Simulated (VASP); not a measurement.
# CaF2 in VASP: one cell, several levels of theory, part 2 of 2

VASP 6.6.1, plane waves, PAW. The steps go on from the part before.

### Step 3. Single point with r2SCAN

Input file INCAR:

```
ENCUT = 520.000000
SIGMA = 0.010000
EDIFF = 1.00e-07
ALGO = Normal
METAGGA = R2SCAN
PREC = Accurate
IBRION = -1
ISIF = 2
ISMEAR = 0
NBANDS = 19
NELM = 120
NSW = 0
LASPH = .TRUE.
LCHARG = .FALSE.
LWAVE = .FALSE.
LREAL = .FALSE.
```

Input file KPOINTS:

```
KPOINTS created by Atomic Simulation Environment
0
Gamma
8 8 8
0 0 0
```

Input file KPOINTS_OPT:

```
special points
7
Reciprocal
0.0000000000 0.0000000000 0.0000000000 1
0.5000000000 0.0000000000 0.5000000000 1
0.6250000000 0.2500000000 0.6250000000 1
0.3750000000 0.3750000000 0.7500000000 1
0.5000000000 0.5000000000 0.5000000000 1
0.5000000000 0.2500000000 0.7500000000 1
0.0000000000 0.5000000000 0.5000000000 1
```

Input file POSCAR:

```
Ca F
 1.0000000000000000
    -0.0348777553000000    2.7119111482000000    2.7119111482000000
     2.7119111482000000   -0.0348777553000000    2.7119111482000000
     2.7119111482000000    2.7119111482000000   -0.0348777553000000
 Ca  F
   1   2
Cartesian
  0.0000000000000000  0.0000000000000000  0.0000000000000000
  1.3515929344211877  1.3515929344211874  1.3515929344211874
  4.0373516066788122  4.0373516066788122  4.0373516066788122
```

Launch:

```console
mpirun -np 1 vasp_std
```

Printed to the terminal (iteration lines stand in OSZICAR):

```text
POSCAR found type information on POSCAR CaF
 POSCAR found :  2 types and       3 ions
 -----------------------------------------------------------------------------
|                                                                             |
|                                                                             |
|     You enforced a specific xc type in the INCAR file but a different       |
|     I HOPE YOU KNOW WHAT YOU ARE DOING!                                     |
|                                                                             |
 -----------------------------------------------------------------------------

 LDA part: xc-table for (None), standard interpolation
 POSCAR, INCAR and KPOINTS ok, starting setup
 FFT: planning ... GRIDC
 FFT: planning ... GRID_SOFT
 FFT: planning ... GRID
 WAVECAR not read
 entering main loop
 Start KPOINTS_OPT (optional k-point list driver)
k-point batch [1-7\7]
```

OSZICAR:

```text
N       E                     dE             d eps       ncg     rms          rms(c)
DAV:   1     0.206417571366E+03    0.20642E+03   -0.13703E+04  2470   0.131E+03
DAV:   2    -0.219670557123E+02   -0.22838E+03   -0.22175E+03  2913   0.358E+02
DAV:   3    -0.333144488211E+02   -0.11347E+02   -0.11287E+02  2861   0.840E+01
DAV:   4    -0.337595434522E+02   -0.44509E+00   -0.44337E+00  3995   0.129E+01
DAV:   5    -0.337624430086E+02   -0.28996E-02   -0.28994E-02  2774   0.119E+00    0.703E+00
DAV:   6    -0.259176454946E+02    0.78448E+01   -0.26549E+00  2929   0.148E+01    0.302E+00
DAV:   7    -0.259458726644E+02   -0.28227E-01   -0.99062E-01  2933   0.704E+00    0.203E+00
DAV:   8    -0.259886731754E+02   -0.42801E-01   -0.54888E-01  2572   0.598E+00    0.144E+00
DAV:   9    -0.259472037374E+02    0.41469E-01   -0.21223E-01  2704   0.346E+00    0.105E-01
DAV:  10    -0.259473893040E+02   -0.18557E-03   -0.54981E-03  2845   0.751E-01    0.132E-01
DAV:  11    -0.259473392575E+02    0.50046E-04   -0.23052E-03  2615   0.365E-01    0.447E-02
DAV:  12    -0.259473025058E+02    0.36752E-04   -0.17336E-04  2830   0.108E-01    0.794E-03
DAV:  13    -0.259473004300E+02    0.20758E-05   -0.94728E-06  2765   0.256E-02    0.472E-03
DAV:  14    -0.259473000577E+02    0.37228E-06   -0.70561E-07  3057   0.670E-03    0.174E-03
DAV:  15    -0.259472999194E+02    0.13832E-06   -0.54622E-07  2677   0.528E-03    0.776E-04
DAV:  16    -0.259472999030E+02    0.16338E-07   -0.81718E-09  1400   0.813E-04
   1 F= -.25947300E+02 E0= -.25947300E+02  d E =-.886649-100
       N       E                     dE             ncg
DAV:   1     0.201393564779E+04   -0.59888E+04      266
DAV:   2     0.441960134435E+03   -0.15720E+04      319
DAV:   3     0.368560191761E+03   -0.73400E+02      290
DAV:   4     0.365981666638E+03   -0.25785E+01      415
DAV:   5     0.365965888393E+03   -0.15778E-01      302
DAV:   6     0.365965333422E+03   -0.55497E-03      404
DAV:   7     0.365965330943E+03   -0.24794E-05      307
DAV:   8     0.365965330878E+03   -0.64399E-07      228
```

OUTCAR, selected sections:

```text
k-points           NKPTS =     65   k-points in BZ     NKDIM =     65   number of bands    NBANDS=     19

   NELECT =      24.0000    total number of electrons

   dimension x,y,z NGX =    30 NGY =   30 NGZ =   30
   dimension x,y,z NGXF=    60 NGYF=   60 NGZF=   60

  energy-cutoff  :      520.00
  volume of cell :       40.66
      direct lattice vectors                 reciprocal lattice vectors
    -0.034877755  2.711911148  2.711911148    -0.180852614  0.183208854  0.183208854
     2.711911148 -0.034877755  2.711911148     0.183208854 -0.180852614  0.183208854
     2.711911148  2.711911148 -0.034877755     0.183208854  0.183208854 -0.180852614

 k-points in reciprocal lattice and weights: KPOINTS created by Atomic Simulation Env
   0.00000000  0.00000000  0.00000000       0.002
   0.12500000 -0.00000000 -0.00000000       0.012
   0.25000000 -0.00000000 -0.00000000       0.012
   0.37500000  0.00000000 -0.00000000       0.012
   0.50000000 -0.00000000 -0.00000000       0.006
   0.12500000  0.12500000 -0.00000000       0.012
   0.25000000  0.12500000 -0.00000000       0.023
   0.37500000  0.12500000 -0.00000000       0.023
[... 57 more k-points ...]

 E-fermi :  -1.3820

 k-point     1 :       0.0000    0.0000    0.0000
  band No.  band energies     occupation
      1     -38.7717      2.00000
      2     -22.5990      2.00000
      3     -21.8490      2.00000
      4     -18.8355      2.00000
      5     -18.8355      2.00000
      6     -18.8305      2.00000
      7      -3.6456      2.00000
      8      -3.6456      2.00000
      9      -3.6118      2.00000
     10      -1.8029      2.00000
     11      -1.7812      2.00000
     12      -1.7812      2.00000
     13       6.4274      0.00000
     14       8.4803      0.00000
     15       8.4803      0.00000
     16      10.6099      0.00000
     17      10.6099      0.00000
     18      10.7015      0.00000
     19      16.1661      0.00000

 k-point     2 :       0.1250   -0.0000   -0.0000
  band No.  band energies     occupation
      1     -38.7669      2.00000
      2     -22.6257      2.00000
      3     -21.8876      2.00000
      4     -18.8412      2.00000
      5     -18.8380      2.00000
      6     -18.7794      2.00000
      7      -3.5742      2.00000
      8      -3.5495      2.00000
      9      -3.5147      2.00000
     10      -1.9575      2.00000
     11      -1.8673      2.00000
     12      -1.8531      2.00000
     13       6.8204      0.00000
     14       8.4993      0.00000
     15       8.5182      0.00000
     16      10.4624      0.00000
     17      10.5650      0.00000
     18      10.6551      0.00000
     19      15.4919      0.00000

 k-point     3 :       0.2500   -0.0000   -0.0000
  band No.  band energies     occupation
      1     -38.7551      2.00000
      2     -22.6665      2.00000
      3     -22.0069      2.00000
      4     -18.8549      2.00000
      5     -18.8538      2.00000
      6     -18.6389      2.00000
      7      -3.3848      2.00000
      8      -3.3699      2.00000
      9      -3.2192      2.00000
     10      -2.3257      2.00000
     11      -2.0395      2.00000
     12      -2.0392      2.00000
     13       7.7194      0.00000
     14       8.5461      0.00000
     15       8.6076      0.00000
     16      10.2045      0.00000
     17      10.4581      0.00000
     18      10.5586      0.00000
     19      14.2513      0.00000

 k-point     4 :       0.3750    0.0000   -0.0000
  band No.  band energies     occupation
      1     -38.7432      2.00000
      2     -22.6672      2.00000
      3     -22.1696      2.00000
      4     -18.8694      2.00000
      5     -18.8685      2.00000
      6     -18.4913      2.00000
      7      -3.1570      2.00000
      8      -3.1485      2.00000
      9      -2.9308      2.00000
     10      -2.6422      2.00000
     11      -2.2663      2.00000
     12      -2.2392      2.00000
     13       8.5930      0.00000
     14       8.5936      0.00000
     15       8.6936      0.00000
     16      10.0071      0.00000
     17      10.3528      0.00000
     18      10.4657      0.00000
     19      13.3988      0.00000

 k-point     5 :       0.5000   -0.0000   -0.0000
  band No.  band energies     occupation
      1     -38.7383      2.00000
      2     -22.6470      2.00000
      3     -22.2576      2.00000
      4     -18.8759      2.00000
      5     -18.8741      2.00000
      6     -18.4284      2.00000
      7      -3.0455      2.00000
      8      -3.0151      2.00000
      9      -2.7999      2.00000
     10      -2.7770      2.00000
     11      -2.3939      2.00000
     12      -2.3430      2.00000
     13       8.6122      0.00000
     14       8.7277      0.00000
     15       9.1280      0.00000
     16       9.6927      0.00000
     17      10.3098      0.00000
     18      10.4278      0.00000
     19      13.2258      0.00000

 k-point     6 :       0.1250    0.1250   -0.0000
  band No.  band energies     occupation
      1     -38.7651      2.00000
      2     -22.6394      2.00000
      3     -21.8934      2.00000
      4     -18.8512      2.00000
      5     -18.8476      2.00000
      6     -18.7482      2.00000
      7      -3.5995      2.00000
      8      -3.5782      2.00000
      9      -3.3632      2.00000
     10      -2.2220      2.00000
     11      -1.7855      2.00000
     12      -1.7707      2.00000
     13       6.9516      0.00000
     14       8.4281      0.00000
     15       8.6015      0.00000
     16      10.4310      0.00000
     17      10.5437      0.00000
     18      10.6143      0.00000
     19      15.9193      0.00000

 k-point     7 :       0.2500    0.1250   -0.0000
  band No.  band energies     occupation
      1     -38.7555      2.00000
      2     -22.6812      2.00000
      3     -21.9778      2.00000
      4     -18.8657      2.00000
      5     -18.8514      2.00000
      6     -18.6444      2.00000
      7      -3.4838      2.00000
      8      -3.4721      2.00000
      9      -3.0354      2.00000
     10      -2.6369      2.00000
     11      -1.8657      2.00000
     12      -1.8494      2.00000
     13       7.6192      0.00000
     14       8.4691      0.00000
     15       8.7243      0.00000
     16      10.1449      0.00000
     17      10.4838      0.00000
     18      10.5436      0.00000
     19      14.9483      0.00000

[... the tables of k-points 8 to 65 left out ...]

  Total       -0.0842418     -0.0842418     -0.0842418      0.1262095      0.1262095      0.1262095
  in kB       -3.3195877     -3.3195877     -3.3195877      4.9733435      4.9733435      4.9733435
  external PRESSURE =      -3.3195877 kB  Pullay stress =       0.0000000 kB

 POSITION                                       TOTAL-FORCE (eV/Angst)
 -----------------------------------------------------------------------------------
      0.00000      0.00000      0.00000         0.000000     -0.000000     -0.000000
      1.35159      1.35159      1.35159         0.007909      0.007909      0.007909
      4.03735      4.03735      4.03735        -0.007909     -0.007909     -0.007909
 -----------------------------------------------------------------------------------
    total drift:                                0.000000      0.000000     -0.000000

  FREE ENERGIE OF THE ION-ELECTRON SYSTEM (eV)
  ---------------------------------------------------
  free  energy   TOTEN  =       -25.9472999030 eV

  energy  without entropy=      -25.9472999030  energy(sigma->0) =      -25.94729990
```

Hardware: 1 MPI rank of Intel Xeon Platinum 8488C, shared host.

The levels at the points of KPOINTS_OPT are read from vasprun.xml.

Band energies at the special points (eV, zero at the top of v, the last band that the electrons fill by count):

| point | v−1 | v | c | c+1 |
| --- | --- | --- | --- | --- |
| Γ | -0.25 | -0.25 | 7.96 | 10.01 |
| X | -0.33 | 0.00 | 8.76 | 10.44 |
| U | -0.45 | -0.10 | 9.04 | 10.64 |
| K | -0.45 | -0.10 | 9.04 | 10.64 |
| L | -0.83 | -0.83 | 10.21 | 10.21 |
| W | -0.27 | -0.09 | 9.09 | 10.58 |

r2SCAN gives an indirect gap of 7.96 eV, from X to Γ; the least direct gap is 8.21 eV. The pressure is -0.33 GPa, and the largest force is 0.014 eV/Å, on atom 2 (F).

### Step 4. Results

What follows sums up all 2 parts.

```
 level  gap (eV)  pressure (GPa)  unnamed: gap (eV)  unnamed: pressure (GPa)
   PBE      7.29            2.67              7.31                    2.39
r2SCAN      7.96           -0.33              7.97                   -0.91
```

What this shows: The gap runs from 7.29 eV (PBE) to 7.96 eV (r2SCAN). The pressure is highest with PBE (2.7 GPa) and lowest with r2SCAN (-0.3 GPa), which orders the cells that they would relax to. The two programs agree on the gap within 0.03 eV, far less than the spread between functionals. Datasets and cutoffs are each program's own.

Wall-clock times with 3 atoms in the input: PBE single point, 72 s; r2SCAN single point, 3.5 min. They ran on one MPI rank of Intel Xeon Platinum 8488C. This isn't a like-for-like benchmark. The machines were shared, so the times are rough.
